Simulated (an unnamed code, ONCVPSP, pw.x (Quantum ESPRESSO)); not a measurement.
## rhenium (Re): does the ONCV potential hold in the solid?

```
Element                 : Re
Generator               : ONCVPSP 4.0.1.1 (patched build)
Type                    : optimised norm-conserving Vanderbilt (ONCV)
Functional              : PBEsol
Relativity              : scalar-relativistic
Frozen core             : [Kr] 4d10 4f14
Valence charge          : 15
Reference configuration : 5s2 5p6 5d5 6s1.75 6p0.25
Partial waves           : 5s+6s: rc 1.50 bohr, ncon 4, nbas 7, qcut 8.6 1/bohr, 2 projectors; 5p+6p: rc 1.75 bohr, ncon 4, nbas 7, qcut 9.5 1/bohr, 3 projectors, debl 3.9 Ha; 5d: rc 1.50 bohr, ncon 4, nbas 9, qcut 6.3 1/bohr, local
Local potential         : the d channel
Core correction         : none
```

Crystal test: bcc Re in pw.x 7.5, no spin, 15³ k-points, Fermi–Dirac smearing 0.01 Ry, cutoffs 75/300 Ry. The reference is all-electron LAPW (unnamed code) with the same functional, mesh and smearing; V0 and B0 come from Birch–Murnaghan fits to the pressures at five volumes. Errors are pseudo minus all-electron; Δ is the rms difference of the E(V) curves that follow from these fits, minima aligned, over ±6 % about the mean V0. Mesh and smearing are coarse, so the numbers serve the comparison and aren't converged zero-temperature values; the lattice is a test structure that the element need not adopt.

All-electron: a0 = 3.087 Å (V0 = 14.71 Å³/atom), B0 = 377.2 GPa.

Problem. How far does the potential miss the all-electron equation of state?

Solution. mean pressure error (GPa): -3.41; a0 (Å): 3.078; a0 error (%): -0.30; B0 error (%): +0.3; Δ (meV/atom): 10.9. Atomic configuration tests: 1 of 4 tests not solved or not reliable.

| V (Å³/atom) | P all-electron (GPa) | P pseudo (GPa) |
| --- | --- | --- |
| 13.944 | 22.77 | 18.61 |
| 14.311 | 11.06 | 7.33 |
| 14.678 | 0.85 | -2.52 |
| 15.045 | -8.06 | -11.10 |
| 15.412 | -15.82 | -18.58 |

Problem. At the middle volume, how do free energy and pressure move when the wave cutoff is lowered (ecutrho kept at four times it)?

Solution.

```
cutoff (Ry)  shift of F (meV/atom)  shift of P (GPa)
         34                +4246.2           -139.53
         45                 +787.9            -43.88
         60                  +38.4             -3.82
```

The run at the middle volume (120 k-points, 7 iterations) took about 35 s on one core of a shared host (Neoverse-N1, 64 threads, 124 GiB, load 50).
